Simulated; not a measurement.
Theory: DFT PBE, scalar-relativistic, plane waves, PAW. Several structures of NaSr2 were relaxed, and the powder pattern of one of them was computed from 10° to 70° in 2θ (λ = 1.5406 Å; lines under 1 % are left out).

Cu Kα1 powder pattern (kinematic, no thermal factors).
| 2θ (°) | relative intensity |
| --- | --- |
| 17.55 | 3 |
| 20.29 | 68 |
| 28.84 | 100 |
| 33.96 | 2 |
| 35.52 | 22 |
| 41.24 | 19 |
| 46.38 | 31 |
| 51.11 | 40 |
| 59.75 | 12 |
| 63.78 | 15 |
| 67.68 | 17 |

Problem. Which structure gives it?
A.

```cif
data_structure
_symmetry_space_group_name_H-M 'P-62m'
_symmetry_Int_Tables_number 189
_cell_length_a 7.2391
_cell_length_b 7.2391
_cell_length_c 6.6868
_cell_angle_alpha 90.000
_cell_angle_beta 90.000
_cell_angle_gamma 120.000
_cell_volume 303.47
loop_
_atom_site_label
_atom_site_type_symbol
_atom_site_symmetry_multiplicity
_atom_site_Wyckoff_symbol
_atom_site_fract_x
_atom_site_fract_y
_atom_site_fract_z
_atom_site_occupancy
Na1 Na 2 c 0.66667 0.33333 0.00000 1
Sr1 Sr 3 g 0.65963 0.00000 0.50000 1
Sr2 Sr 1 a 0.00000 0.00000 0.00000 1
```

B.

```cif
data_structure
_symmetry_space_group_name_H-M 'Fm-3m'
_symmetry_Int_Tables_number 225
_cell_length_a 8.7481
_cell_length_b 8.7481
_cell_length_c 8.7481
_cell_angle_alpha 90.000
_cell_angle_beta 90.000
_cell_angle_gamma 90.000
_cell_volume 669.50
loop_
_atom_site_label
_atom_site_type_symbol
_atom_site_symmetry_multiplicity
_atom_site_Wyckoff_symbol
_atom_site_fract_x
_atom_site_fract_y
_atom_site_fract_z
_atom_site_occupancy
Na1 Na 4 a 0.00000 0.00000 0.00000 1
Sr1 Sr 8 c 0.25000 0.25000 0.75000 1
```

C.

```cif
data_structure
_symmetry_space_group_name_H-M 'P6_3mc'
_symmetry_Int_Tables_number 186
_cell_length_a 4.2026
_cell_length_b 4.2026
_cell_length_c 19.9084
_cell_angle_alpha 90.000
_cell_angle_beta 90.000
_cell_angle_gamma 120.000
_cell_volume 304.51
loop_
_atom_site_label
_atom_site_type_symbol
_atom_site_symmetry_multiplicity
_atom_site_Wyckoff_symbol
_atom_site_fract_x
_atom_site_fract_y
_atom_site_fract_z
_atom_site_occupancy
Na1 Na 2 b 0.33333 0.66667 0.37493 1
Sr1 Sr 2 b 0.33333 0.66667 0.03790 1
Sr2 Sr 2 a 0.00000 0.00000 0.21217 1
```

Solution. B. Its strongest line, at 2θ = 28.84°, has d = λ/(2 sin θ) = 3.093 Å and is the (2 2 0) reflection of the conventional Fm-3m cell with a = 8.748 Å. The others have their strongest lines at 28.0° (A); 26.0° (C).

The cells needn't be stable.
